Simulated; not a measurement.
# GaAs (P4/mmm): reference runs

How does GaAs come out in PBE? The cell is run as given and disturbed.

Everything below comes from runs of the program. Logs are shortened: lines on timing, memory, paths and dates and some standing lists are left out, and cuts for length are marked.

## 1. Starting point

Symmetry: P4/mmm, No. 123, tetragonal system. Conventional cell: a = 3.810 Å, b = 3.810 Å, c = 2.739 Å, α = 90.00°, β = 90.00°, γ = 90.00°. Ga (site symmetry 4/mmm) has 4 As at 2.69 Å and 2 Ga at 2.74 Å as nearest neighbours. Around As (site symmetry 4/mmm) lie 4 Ga at 2.69 Å and 2 As at 2.74 Å.

The cell was built by a generator and needn't be a form met in nature.

## 2. Single point, PBE

input.yaml

```yaml
crystal:
  lattice:
    - [3.81014, 0.0, 0.0]
    - [0.0, 3.81014, 0.0]
    - [0.0, 0.0, 2.73891]
  atoms:
    - { symbol: Ga, position: [0.5, 0.5, 0.5] }
    - { symbol: As, position: [0.0, 0.0, 0.5] }
hamiltonian:
  xc: pbe
  pseudopotentials: { kind: paw }
kpoints:
  mp_grid: { grid: [7, 7, 10] }
scf:
  occupations: { method: fermi_dirac, width: 0.05 }
output:
  forces: true
  stress: true
  eigenvalues: true
```

Potentials or basis: built-in PAW.

Run with:

```console
> dft run input.yaml --threads 2 --pin off --max-ram 5632MiB --backend cpu --events-out ev --progress --plain --runs-dir out
```

Standard output:

```text
Warning: RAYON_NUM_THREADS=2 ignored (pool sized by the plan → 2); use --threads N
Engine: dft, aarch64-unknown-linux-gnu
Pseudopotentials: kind: paw
Pseudopotential: Ga, paw, valence charge 13, recommended cutoff 420 eV (normal), Ga.paw
Pseudopotential: As, paw, valence charge 15, recommended cutoff 420 eV (normal), As.paw
Functional definition: PBE
  parameter kappa = 0.804
  parameter beta = 0.06672455060314922
  exchange = pbe_x(kappa = kappa, mu = beta*pi^2/3)
  correlation = pbe_c(beta = beta)
Crystal: 2 atoms, lattice volume = 39.761 Å³
Basis set: ecut = 420 eV, 769 PW (Γ), exchange–correlation on 54×54×40 points (8 copies of the dense FFT grid, shifted against one another)
Bands: 18, of which v1, the nominal top of the filled ones, is band 14 counted from 1 (13 counted from 0)
Symmetry: 16 space group operations
Space group: P4/mmm (ITA 123), of the structure as read, at distance tolerance 3.4e-5 Å
k-points: 60 of 490
Non-local potential: Ga, projectors of the file, l = 0: 2, l = 1: 2, l = 2: 3, l = 3: 1
Non-local potential: As, projectors of the file, l = 0: 2, l = 1: 2, l = 2: 3, l = 3: 1
PAW form: soft (Blöchl's): semilocal exchange-correlation on the pseudo side does not see the compensation charge
PAW one-centre angular grid: Ga, 590 points (default); XC on 64 Gauss nodes
PAW one-centre angular grid: As, 590 points (default); XC on 64 Gauss nodes
Initial density: superposition of atomic densities (neutral atoms: chi_scale 0, normalization atom), corrected by the library's trained network
Initial wavefunctions: pseudopotential atomic-orbital guess
Functional: x = pbe(κ = 0.804, μ = 0.2195149727645171), c = pbe(β = 0.06672455060314922)
SCF iter   1: F=—  HF=-8639.083846 eV  |F-HF|=—  |Δ(HF+E_count)|=         —  Δρ=1.54e-3  dr2=8.03e-4  ethr=1.77e-3  ⟨swp⟩=5.6  Hψ=4917  notcnv=0
preconditioner: auto → Kerker (q_TF=auto, 2.573 Å⁻¹)  [metal: Δε(μ)=0.025 eV  Ē_g=15.195 eV  σ=0.050 eV  W_gap=0.12  n_scr=10 (ndim 8)  ℏωp=25.0 eV  f_vac=0.000  D(μ)=0.81/eV (n_scr^D=4)]
SCF iter   2: F=—  HF=-8639.083385 eV  |F-HF|=—  |Δ(HF+E_count)|=   4.61e-4  Δρ=1.13e-3  dr2=3.97e-4  ethr=2.87e-6  ⟨swp⟩=1.6  Hψ=1686  notcnv=0
SCF iter   3: F=—  HF=-8639.083455 eV  |F-HF|=—  |Δ(HF+E_count)|=   6.97e-5  Δρ=5.67e-4  dr2=7.97e-5  ethr=1.42e-6  ⟨swp⟩=2.0  Hψ=1623  notcnv=0
SCF iter   4: F=—  HF=-8639.083359 eV  |F-HF|=—  |Δ(HF+E_count)|=   9.59e-5  Δρ=2.67e-4  dr2=1.26e-5  ethr=2.85e-7  ⟨swp⟩=2.0  Hψ=1635  notcnv=0
SCF iter   5: F=—  HF=-8639.083378 eV  |F-HF|=—  |Δ(HF+E_count)|=   1.85e-5  Δρ=7.39e-5  dr2=2.74e-6  ethr=4.51e-8  ⟨swp⟩=2.0  Hψ=1917  notcnv=0
SCF iter   6: F=—  HF=-8639.083377 eV  |F-HF|=—  |Δ(HF+E_count)|=   9.15e-7  Δρ=3.64e-5  dr2=5.31e-7  ethr=9.78e-9  ⟨swp⟩=2.0  Hψ=1924  notcnv=0
SCF iter   7: F=—  HF=-8639.083377 eV  |F-HF|=—  |Δ(HF+E_count)|=   2.41e-7  Δρ=2.05e-5  dr2=1.12e-7  ethr=1.90e-9  ⟨swp⟩=2.0  Hψ=1906  notcnv=0
SCF iter   8: F=-8639.083377 eV  HF=-8639.083377 eV  |F-HF|=1.87e-8  |Δ(HF+E_count)|=   1.74e-8  Δρ=6.70e-6  dr2=1.18e-8  ethr=3.57e-10  ⟨swp⟩=4.0  Hψ=3537  notcnv=0
the search or the solves at the SCF's close seem to have found levels that the self-consistency loop had missed (the run counts 1). By its estimate they hold under 1e-12 electrons; where the run keeps them, the occupations were computed again with them
SCF 1 converged in 8 iterations: F = -8639.083377 eV  dr2 = 1.18e-8
SCF converged after 8 iterations
Free energy (F): -8639.083377 eV
Harris-Foulkes:  -8639.083377 eV  (|F-HF|=1.87e-8)
Internal energy: -8639.077022 eV  (E = F + TS)
E sigma→0 (E₀):  -8639.080199 eV
Entropy (-TS):   -0.006355 eV (-3.177 meV/atom)
Fermi energy:    10.105874 eV
--- Per-component energies (eV) ---
  E_band       = -265.006975
  E_kinetic    = 217.305685
  E_local      = -3427.991308  (includes V_loc(G=0)·N_el)
  E_nonlocal   = -247.565213
  E_hartree    = 1752.794059
  E_xc         = -148.280880
  E_vxc        = -137.070573  (∫ρ·V_xc dr)
  E_paw        = -3821.657055  (= ΣΔE_a)
  E_vpaw       = -175.281233  (= ΣTr[D̂ρ^β])
  E_aug_tail   = -0.000127  (compensation charges beyond the density's cutoff)
  E_ewald      = -2963.682182
  E_smearing   = -0.006355  (= −TS)
  E_closure    = 0.000000  (closes the sum)
  Σ components = -8639.083377   (vs F -8639.083377, Δ=0.00e0)
--- Forces (eV/Å), atoms counted from 1 ---
  atom   1  Ga     0.00000000     0.00000000     0.00000000
  atom   2  As     0.00000000     0.00000000     0.00000000
  max |Σ_I F_I| component: 2.21e-29 eV/Å
--- Stress (GPa, compression-positive) ---
        1.609167       0.000000       0.000000
        0.000000       1.609167       0.000000
        0.000000       0.000000      -2.921531
  P = ⅓ Tr σ = 0.0989 GPa (0.989 kbar)
--- Band table (eV; the first three rows and the last of 60) ---
  k-point 0: bands = ["-25.7260", "-25.6444", "-25.6444", "-25.6070", "-25.6025", "-4.9165", "-4.6652", "-4.6597", "-4.5410", "-4.5410", "-3.2501", "5.7868", "7.4331", "7.4331", "13.6477", "15.2405", "17.3023", "17.3023"]
  k-point 1: bands = ["-25.7180", "-25.6468", "-25.6468", "-25.6067", "-25.6022", "-4.8819", "-4.6623", "-4.6574", "-4.5576", "-4.5576", "-3.0628", "5.9692", "7.6056", "7.6056", "13.2957", "13.8284", "17.4846", "17.4846"]
  k-point 2: bands = ["-25.6971", "-25.6533", "-25.6533", "-25.6061", "-25.6015", "-4.7916", "-4.6547", "-4.6516", "-4.6007", "-4.6007", "-2.5091", "6.5189", "8.1005", "8.1005", "10.3148", "14.3672", "18.0026", "18.0026"]
  k-point 59: bands = ["-25.6708", "-25.6708", "-25.6407", "-25.6056", "-25.5965", "-4.7286", "-4.7270", "-4.7263", "-4.5881", "-4.4702", "1.7760", "6.0270", "6.8716", "7.4354", "8.9551", "9.3111", "13.6025", "14.0154"]
```

Run time: 2.3 s. Hardware: 2 threads of Arm Neoverse V1, shared host; peak memory 0.34 GiB.

Results:

```yaml
Free_energy: -8639.0834 eV
Pressure: 0.1 GPa
Band_gap_on_the_k_mesh: none (metal or under the smearing width)
```

## 3. Single point, PBE (atoms moved at random, drawn with an rms of 0.05 Å)

Edit input.yaml of step 2 so:

```diff
@@ -6,4 +6,4 @@
   atoms:
-    - { symbol: Ga, position: [0.5, 0.5, 0.5] }
-    - { symbol: As, position: [0.0, 0.0, 0.5] }
+    - { symbol: Ga, position: [0.489634, 0.49638, 0.498384] }
+    - { symbol: As, position: [0.005299, 0.003101, 0.503574] }
 hamiltonian:
```

Potentials or basis: built-in PAW.

Run with:

```console
> dft run input.yaml --threads 2 --pin off --max-ram 5632MiB --backend cpu --events-out ev --progress --plain --runs-dir out
```

Standard output:

```text
Warning: RAYON_NUM_THREADS=2 ignored (pool sized by the plan → 2); use --threads N
[... 9 set-up lines as earlier in the session ...]
Crystal: 2 atoms, lattice volume = 39.761 Å³
Basis set: ecut = 420 eV, 769 PW (Γ), exchange–correlation on 54×54×40 points (8 copies of the dense FFT grid, shifted against one another)
Bands: 18, of which v1, the nominal top of the filled ones, is band 14 counted from 1 (13 counted from 0)
Symmetry: 1 space group operations
Space group: P1 (ITA 1), of the structure as read, at distance tolerance 3.4e-5 Å
k-points: 246 of 490 (time reversal used)
[... 8 set-up lines as earlier in the session ...]
SCF iter   1: F=—  HF=-8639.077601 eV  |F-HF|=—  |Δ(HF+E_count)|=         —  Δρ=1.54e-3  dr2=8.14e-4  ethr=1.77e-3  ⟨swp⟩=5.7  Hψ=20064  notcnv=0
[... 14 lines left out ...]
Entropy (-TS):   -0.006337 eV (-3.168 meV/atom)
Fermi energy:    10.105649 eV
--- Per-component energies (eV) ---
  E_band       = -265.045076
  E_kinetic    = 217.344442
  E_local      = -3430.001268  (includes V_loc(G=0)·N_el)
  E_nonlocal   = -247.567625
  E_hartree    = 1753.761542
  E_xc         = -148.298317
  E_vxc        = -137.093405  (∫ρ·V_xc dr)
  E_paw        = -3821.648039  (= ΣΔE_a)
  E_vpaw       = -175.268203  (= ΣTr[D̂ρ^β])
  E_aug_tail   = -0.000122  (compensation charges beyond the density's cutoff)
  E_ewald      = -2962.661401
  E_smearing   = -0.006337  (= −TS)
  E_closure    = -0.000000  (closes the sum)
  Σ components = -8639.077125   (vs F -8639.077125, Δ=0.00e0)
--- Forces (eV/Å), atoms counted from 1 ---
  atom   1  Ga     0.17552488     0.07743583     0.00875457
  atom   2  As    -0.17553649    -0.07744064    -0.00875455
  max |Σ_I F_I| component: 1.16e-5 eV/Å
--- Stress (GPa, compression-positive) ---
        1.763134       0.201795      -0.006197
        0.201795       1.795338      -0.002803
       -0.006197      -0.002803      -2.853559
  P = ⅓ Tr σ = 0.2350 GPa (2.350 kbar)
--- Band table (eV; the first three rows and the last of 246) ---
  k-point 0: bands = ["-25.7264", "-25.6448", "-25.6444", "-25.6070", "-25.6024", "-4.9184", "-4.6668", "-4.6617", "-4.5425", "-4.5421", "-3.2557", "5.7879", "7.4276", "7.4418", "13.6212", "15.2357", "17.3125", "17.3315"]
  k-point 1: bands = ["-25.7184", "-25.6472", "-25.6469", "-25.6067", "-25.6021", "-4.8838", "-4.6639", "-4.6595", "-4.5591", "-4.5587", "-3.0684", "5.9702", "7.6000", "7.6143", "13.2911", "13.8019", "17.4946", "17.5133"]
  k-point 2: bands = ["-25.6975", "-25.6537", "-25.6534", "-25.6061", "-25.6015", "-4.7935", "-4.6563", "-4.6536", "-4.6022", "-4.6018", "-2.5147", "6.5198", "8.0947", "8.1090", "10.3107", "14.3408", "17.9987", "18.0209"]
  k-point 245: bands = ["-25.7176", "-25.6476", "-25.6470", "-25.6074", "-25.6000", "-4.8422", "-4.7256", "-4.6334", "-4.5678", "-4.5594", "-1.9026", "2.0581", "7.5476", "9.6609", "13.3048", "14.2568", "15.1921", "18.8608"]
```

Run time: 9.1 s. Hardware: 2 threads of Arm Neoverse V1, shared host; peak memory 0.47 GiB.

What came out:

| Quantity | Value |
| --- | --- |
| Free energy | -8639.0771 eV |
| Pressure | 0.2 GPa |
| Largest force | 0.192 eV/Å |
| Band gap on the k mesh | none (metal or under the smearing width) |

Forces in eV/Å, atoms in the order of the input:
```
Ga   0.176  0.077  0.009
As  -0.176 -0.077 -0.009
```

Stress tensor (GPa, compression positive):
```
 1.76  0.20 -0.01
 0.20  1.80  0.00
-0.01  0.00 -2.85
```

Levels at points of the mesh, in eV from the Fermi level:
| k point | band 11 | band 12 | band 13 | band 14 | band 15 | band 16 | band 17 | band 18 |
| --- | --- | --- | --- | --- | --- | --- | --- | --- |
| (0.00, 0.00, 0.00) | -13.36 | -4.32 | -2.68 | -2.66 | 3.52 | 5.13 | 7.21 | 7.23 |
| (0.00, 0.00, -0.50) | -10.05 | -5.83 | -0.16 | -0.14 | 0.25 | 0.91 | 7.04 | 7.08 |
